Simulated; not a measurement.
**Relaxing an invented BeTe₆ structure**

Computed with DFT PBE, scalar-relativistic, plane waves, PAW. Cutoff 420 eV, Gaussian smearing, Γ-centred meshes. Cell and atoms relax first on a coarse mesh, the cell is then made exact in the group found at 0.06 to 0.08 Å, and last on a converged mesh; the steps can't lower the symmetry of their start. No spin polarisation.

This trial cell of BeTe₆ was written down by chemical analogy (P-4m2, No. 115). Its size is a guess.

```cif
data_structure
_symmetry_space_group_name_H-M 'P-4m2'
_symmetry_Int_Tables_number 115
_cell_length_a 4.1000
_cell_length_b 4.1000
_cell_length_c 12.1500
_cell_angle_alpha 90.000
_cell_angle_beta 90.000
_cell_angle_gamma 90.000
_cell_volume 204.24
loop_
_atom_site_label
_atom_site_type_symbol
_atom_site_symmetry_multiplicity
_atom_site_Wyckoff_symbol
_atom_site_fract_x
_atom_site_fract_y
_atom_site_fract_z
_atom_site_occupancy
Be1 Be 1 a 0.00000 0.00000 0.00000 1
Te1 Te 2 g 0.50000 0.00000 0.88400 1
Te2 Te 2 e 0.00000 0.00000 0.36500 1
Te3 Te 2 f 0.50000 0.50000 0.36500 1
```

The zero of energy is the elements' standard structures at the same level; no fitted shifts are applied.

Task: What does it relax into?

Result: The symmetry stays P-4m2 (No. 115). The volume per atom grows by 7.4 %, from 29.2 to 31.3 Å³. The shortest distance goes from 2.49 Å (Be–Te) to 2.53 Å (Be–Te). The ratio c/a of the conventional cell changes by a factor of 0.85. Conventional cell: a = 4.434 Å, c = 11.158 Å. Be is surrounded by 4 Te at 2.53 Å; Te on its first site has 2 Be at 2.53 Å and 4 Te at 3.60–3.66 Å; around Te on its second site lie 1 Te at 2.90 Å and 4 Te at 3.14 Å; Te on its third site is surrounded by 5 Te at 3.04–3.14 Å and 2 Te at 3.60 Å.

```yaml
crystal:
  lattice:
    - [4.43446, 0.00000, 0.00000]
    - [0.00000, 4.43446, 0.00000]
    - [0.00000, 0.00000, 11.15815]
  atoms:
    - { symbol: Be, position: [0.00000, 0.00000, 0.00000] }
    - { symbol: Te, position: [0.50000, 0.00000, 0.89049] }
    - { symbol: Te, position: [0.00000, 0.50000, 0.10951] }
    - { symbol: Te, position: [0.00000, 0.00000, 0.37025] }
    - { symbol: Te, position: [0.50000, 0.50000, 0.36392] }
    - { symbol: Te, position: [0.00000, 0.00000, 0.62975] }
    - { symbol: Te, position: [0.50000, 0.50000, 0.63608] }
```

Task: How does it come out in energy, and is it a metal?

Result: The formation energy is +0.14 eV/atom. The gap on the 8×8×4 mesh of the 7-atom cell is 0 eV (a metal).

The separate elements lie lower, so it is unstable against them.

The last run used Gaussian smearing of 0.10 eV. Weakly bound directions are ill-defined at this level, which has no dispersion term. These runs have no spin–orbit coupling, which can matter for Te. The reference form of Te is held partly by dispersion forces, which this level lacks. Symmetry constrained the relaxation, so the result can be a saddle point. Another cell of the same search, in P-42m, lies 84 meV/atom lower, so this cell isn't the stable form at this level.

Time and hardware: 3 of the runs behind this (PBE cell relaxation; inputs of 7 atoms) needed 2.6 to 5.9 min of wall time each, on one thread of Arm Neoverse V2. Launch command: `dft run input.yaml --threads 1 --pin off --max-ram 2560MiB --backend cpu --events-out ev --progress --plain --runs-dir out`. The hosts were shared with other jobs. The program was a development build.
